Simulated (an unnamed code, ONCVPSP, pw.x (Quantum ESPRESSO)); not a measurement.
# Pm (Z = 61): does the ONCV potential hold in the solid?

- Element: promethium (Pm)
- Generator: ONCVPSP 4.0.1.1 (patched build)
- Type: optimised norm-conserving Vanderbilt (ONCV)
- Functional: PBE
- Relativity: scalar-relativistic
- Frozen core: [Kr] 4d10
- Valence charge: 15
- Reference configuration: 4f4.5 5s2 5p6 5d0.5 6s2
- Partial waves: 5s+6s: rc 2.60 bohr, ncon 5, nbas 9, qcut 3.5 1/bohr, 3 projectors, debl 3.1 Ha; 5p: rc 2.25 bohr, ncon 4, nbas 7, qcut 7.1 1/bohr, 2 projectors, debl 3.1 Ha; 5d: rc 2.85 bohr, ncon 4, nbas 9, qcut 6.2 1/bohr, 1 projector; 4f: rc 1.70 bohr, ncon 4, nbas 8, qcut 9.9 1/bohr, 3 projectors, debl 0.6 Ha
- Local potential: polynomial inside 1.70 bohr (lpopt 5, dvloc0 -1 Ha)
- Core correction: Teter function fitted to the true core (icmod 2), fcfact 0.6

Atomic tests: cutoffs needed: 43 Ha and 47 Ha (the cutoffs (Ha) at which the residual kinetic energy of the hardest occupied pseudo-wave falls to 1 and 0.1 mHa per electron); ghost test: no bound ghost flagged; GHOST(+) flagged for s at 150.9 eV; configuration tests: tests left out (the all-electron energies of this program are off by 10 to 40 meV for near-neutral 4f atoms).

Crystal test: diamond Pm in pw.x 7.5, no spin, 8³ k-points, Fermi–Dirac smearing 0.01 Ry, cutoffs 110/440 Ry. The lattice is a test structure that the element need not adopt, and mesh and smearing are coarse. Spin polarisation and strong correlation are left out, which matters for this element.

pw.x input:

```
&control
  calculation='scf', prefix='x', pseudo_dir='./', outdir='./tmp', tstress=.true., disk_io='none'
/
&system
  ibrav=0, nat=2, ntyp=1, ecutwfc=110, ecutrho=440, nbnd=24,
  occupations='smearing', smearing='fd', degauss=0.01
/
&electrons
  conv_thr=1e-09, mixing_beta=0.4, electron_maxstep=70
/
ATOMIC_SPECIES
Pm 1.0 Pm.UPF
CELL_PARAMETERS angstrom
  0.00000000 2.80280331 2.80280331
  2.80280331 0.00000000 2.80280331
  2.80280331 2.80280331 0.00000000
ATOMIC_POSITIONS crystal
Pm 0.0000 0.0000 0.0000
Pm 0.2500 0.2500 0.2500
K_POINTS automatic
8 8 8 0 0 0
```

```bash
pw.x < Pm.scf.in > Pm.scf.out
```

**Question.** How does the run end?

**Answer.** It converges; the pressure is -0.90 GPa against -0.05 GPa from all-electron LAPW. The largest radius (2.85 bohr) exceeds half the bond length (2.29 bohr), so the spheres overlap, which is one possible source of error among others. Atomic configuration tests: tests left out (the all-electron energies of this program are off by 10 to 40 meV for near-neutral 4f atoms). The log shows:

```
     scf convergence threshold =      1.0E-09
     Exchange-correlation= PBE
     number of k points=    29  Fermi-Dirac smearing, width (Ry)=  0.0100
     iteration #  1     ecut=   110.00 Ry     beta= 0.40
     total energy              =    -336.84809819 Ry
     estimated scf accuracy    <       1.04768014 Ry
     iteration #  2     ecut=   110.00 Ry     beta= 0.40
     total energy              =    -336.88620497 Ry
     estimated scf accuracy    <       1.71825069 Ry
     iteration #  3     ecut=   110.00 Ry     beta= 0.40
     total energy              =    -337.14711449 Ry
     estimated scf accuracy    <       0.04138772 Ry
     iteration #  4     ecut=   110.00 Ry     beta= 0.40
     total energy              =    -337.15995733 Ry
     estimated scf accuracy    <       0.00454377 Ry
     [... 10 iterations left out ...]
     iteration # 15     ecut=   110.00 Ry     beta= 0.40
     total energy              =    -337.16239867 Ry
     estimated scf accuracy    <          4.5E-09 Ry
     iteration # 16     ecut=   110.00 Ry     beta= 0.40
     total energy              =    -337.16239867 Ry
     estimated scf accuracy    <          3.3E-09 Ry
     iteration # 17     ecut=   110.00 Ry     beta= 0.40
     total energy              =    -337.16239866 Ry
     estimated scf accuracy    <          2.2E-09 Ry
     iteration # 18     ecut=   110.00 Ry     beta= 0.40
     the Fermi energy is    17.8862 ev
!    total energy              =    -337.16239866 Ry
     estimated scf accuracy    <          2.4E-10 Ry
     smearing contrib. (-TS)   =      -0.03789000 Ry
     The total energy is F=E-TS. E is the sum of the following terms:
     one-electron contribution =     -59.84348849 Ry
     hartree contribution      =      60.59659812 Ry
     xc contribution           =    -109.04300126 Ry
     ewald contribution        =    -228.83461703 Ry
     convergence has been achieved in  18 iterations
          total   stress  (Ry/bohr**3)                   (kbar)     P=       -8.99
     Message from routine punch:
     Nothing written, as per user request (disk_io='none')
```

Timing: one of the runs behind this, made with ONCVPSP, took 5.3 s (wall time) on one thread of Intel Xeon 6975P-C. Launch command: `oncvpsp.x < Pm.dat > Pm.out`. The machine was shared with other jobs, which can slow a run.
